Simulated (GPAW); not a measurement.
Runs of GPAW 26.7.0 on NbW. The structure is cubic, space group Fm-3m (No. 225). Conventional cell: a = 5.347 Å, b = 5.347 Å, c = 5.347 Å, α = 90.00°, β = 90.00°, γ = 90.00°. Around Nb (site symmetry m-3m) lie 6 W at 2.67 Å. W (site symmetry m-3m) has 6 Nb at 2.67 Å as nearest neighbours. The cell was built by a generator and needn't be a form met in nature.

```csv
level,potentials or basis,eigensolver,gap on the mesh (eV),pressure (GPa),relaxed volume (Å³/atom)
PBEsol,"PAW data sets generated in the run's folder for this functional, pw",-,none,0.1,(a)
TPSS,"GPAW PAW data sets (gpaw-data 1.2.1), pw",davidson,none,0.0,18.79
BLYP,"PAW data sets generated in the run's folder for this functional, pw",davidson,none,0.1,19.99
r2SCAN,"GPAW PAW data sets (gpaw-data 1.2.1), pw",-,none,-0.2,-
SCAN,"GPAW PAW data sets (gpaw-data 1.2.1), pw",-,none,0.0,18.70
```

Alike in all rows: task relaxation of cell and atoms; no spin polarisation; cell relaxed; k mesh 6 × 6 × 6; cutoff (eV) 600; smearing fermi-dirac 0.05 eV.

Question: Estimate the missing entries.

Answer: (a) 18.46.

Caveats: the real-space grid changes only in steps as the cell moves; the PAW data sets were made with another functional, which shifts forces and pressure a little (some runs); the relaxation stopped at its first step, so nothing moved (some runs).

A k mesh can miss the band edges, and the runs leave out spin-orbit coupling on Nb, W.

A gap of «none» marks a metal or a gap under the smearing width.

Runs at the PBE level aren't shown here.

Wall time of the runs with 2 atoms in the input: BLYP cell relaxation, 38 s; PBEsol cell relaxation, 40 s; r2SCAN cell relaxation, 47 s; SCAN cell relaxation, 2.8 min; TPSS cell relaxation, 2.8 min. They ran on one thread of Arm Neoverse V2. Each time covers all that its run computed. The hosts were shared with other jobs, which can slow a run.
